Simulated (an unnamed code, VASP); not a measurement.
## Two plane-wave programs on TiS

INCAR

```
PREC = Accurate
ENCUT = 520
EDIFF = 1E-6
ISMEAR = 0
SIGMA = 0.05
LREAL = False
LASPH = True
NELM = 80
ALGO = Normal
ISIF = 2
LWAVE = False
LCHARG = True
ISPIN = 2
MAGMOM = -0.65 0
LORBIT = 11
LMAXMIX = 4
METAGGA = R2SCAN
LMIXTAU = True
LELF = True
LVHAR = True
NBANDS = 20
```

KPOINTS

```
regular mesh
0
Gamma
  6 6 5
```

File POSCAR:

```
TiS
1.0
    3.6086577700      0.0000000000      0.0000000000
   -1.8043288800      3.1251893000      0.0000000000
    0.0000000000      0.0000000000      3.5218711900
Ti S
1 1
Direct
    0.0000000000      0.0000000000      0.0000000000
    0.6666666667      0.3333333333      0.5000000000
```

Contents of input.yaml:

```yaml
crystal:
  lattice:
    - [3.60865777, 0.0, 0.0]
    - [-1.80432888, 3.1251893, 0.0]
    - [0.0, 0.0, 3.52187119]
  atoms:
    - { symbol: Ti, position: [0.0, 0.0, 0.0], spin: -0.65 }
    - { symbol: S, position: [0.6666666667, 0.3333333333, 0.5] }
hamiltonian:
  xc: r2scan
  pseudopotentials: { kind: paw }
magnetization:
  spin_polarized: true
kpoints:
  mp_grid: { grid: [6, 6, 5] }
scf:
  occupations: { method: gaussian, width: 0.05 }
output:
  forces: true
  stress: true
  eigenvalues: true
  write_density: true
  write_potential: true
  elf: true
  volumetric_format: npy
```

The cell comes from a database or a generator and needn't be the stable form of this composition.

Alike in both runs: task single point; functional r2SCAN; k mesh 6 × 6 × 5; occupations gaussian, width 0.05 eV; collinear spin, random start.

|  | VASP | unnamed code |
| --- | --- | --- |
| version | VASP 6.6.1 | unnamed code |
| potentials or method | VASP PAW PBE potentials, release 64 (Ti_sv, S) | unnamed-code PAW |
| plane-wave cutoff (eV) | 520 | 500 |
| valence electrons in the cell | 18 | 18 |

```tsv
	VASP	unnamed code	unnamed code less VASP
gap on the k mesh at the Fermi level (eV)	none	none	-
pressure (GPa)	-22.8	-22.9	-0.12
largest component of the traceless stress (GPa)	2.84	2.91	+0.070
net moment per atom (μB)	0.00	0.00	0.000
```

A gap of «none» marks a metal or a gap that the smearing closes.

Caveats: so large a pressure means that the cell lies far from this level's equilibrium, or that cutoff or potentials fall short; the potentials were made for another functional, which shifts forces and pressure (VASP); the magnetic or orbital state may not be the lowest (unnamed code); the PAW data sets come from PBE, with cores solved anew for the run's functional, which leaves a small shift of forces and pressure (unnamed code); the starting moments weren't kept (unnamed code).

Run times:

- unnamed code: 23 s of wall time on 2 threads of an Intel Xeon at 2.5 GHz (Skylake/Cascade Lake), started by `dft run input.yaml --threads 2 --pin off --max-ram 5632MiB --backend cpu --events-out ev --progress --plain --runs-dir out`.

Each run was timed once on a shared host, so it is rough. A run may also have computed things that aren't shown. The unnamed code was a development build. These times show the scale of the cost.
